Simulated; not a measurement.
## RaGe2 (ZrSi2-type structure)

Level of theory: DFT, PBE, scalar-relativistic, no spin polarisation; plane waves to 600 eV with PAW datasets, Γ-centred 8×8×8 mesh, 0.05 eV Gaussian smearing; PAW files: the program's generated set soft_2.

```cif
data_structure
_symmetry_space_group_name_H-M 'P 1'
_symmetry_Int_Tables_number 1
_cell_length_a 11.4105
_cell_length_b 11.4105
_cell_length_c 4.0496
_cell_angle_alpha 90.000
_cell_angle_beta 90.000
_cell_angle_gamma 159.165
_cell_volume 187.54
loop_
_atom_site_label
_atom_site_type_symbol
_atom_site_fract_x
_atom_site_fract_y
_atom_site_fract_z
_atom_site_occupancy
Ra1 Ra 0.61616 0.38384 0.25000 1
Ra2 Ra 0.38384 0.61616 0.75000 1
Ge1 Ge 0.96841 0.03159 0.25000 1
Ge2 Ge 0.03159 0.96841 0.75000 1
Ge3 Ge 0.25020 0.74980 0.25000 1
Ge4 Ge 0.74980 0.25020 0.75000 1
```

The cell came from substitution into a structure type; whether the compound takes it is for experiment to say.

The geometry was relaxed with PBE and stays fixed; the gap of the first row includes a band path, the others are on their meshes. A negative pressure means that the level wants a smaller cell.

| level | k-mesh | gap (eV) | P (GPa) | rough cost (core-min) |
| --- | --- | --- | --- | --- |
| PBE | 8×8×8 | metal | 0.0 | – |

Task: One more run on this cell gave a gap of zero (metallic), a pressure of -2.2 GPa. Which level was it?
A. PBE with spin–orbit coupling (8×8×8)
B. PBEsol (8×8×8)
C. LDA (8×8×8)
D. r²SCAN (8×8×8)

Result: B.

Task: One more run on this cell gave a gap of zero (metallic), a pressure of -3.3 GPa. Which level was it?
A. r²SCAN (8×8×8)
B. LDA (8×8×8)
C. PBE with spin–orbit coupling (8×8×8)
D. PBEsol (8×8×8)

Result: B.

The levels offered and not asked for:
```json
{"level": "PBE with spin–orbit coupling", "k-mesh": "8×8×8", "gap (eV)": "metal", "P (GPa)": "-0.2", "rough cost (core-min)": "27"}
{"level": "r²SCAN", "k-mesh": "8×8×8", "gap (eV)": "metal", "P (GPa)": "-0.7", "rough cost (core-min)": "6"}
```

**Reading the ladder.**

To first order a pressure P at this geometry moves the equilibrium volume by ΔV/V ≈ P/B0, with B0 = 34 GPa from PBE's equation of state: PBE with spin–orbit coupling −0.15/33.8 = −0.4 %, about 31.1 Å³/atom; r²SCAN −0.74/33.8 = −2.2 %, about 30.6 Å³/atom; PBEsol −2.15/33.8 = −6.4 %, about 29.3 Å³/atom; LDA −3.33/33.8 = −9.8 %, about 28.2 Å³/atom (from 31.26). These are estimates, not relaxations, and those over 6 % overshoot where the cell shrinks, since it stiffens.

The pressures rise from LDA over PBEsol to PBE. The gradient terms favour an uneven density and so weaken the binding; PBEsol's are smaller than PBE's, and LDA has none.

Pressures are a third of the stress tensor's trace; costs are rough, on shared cores.
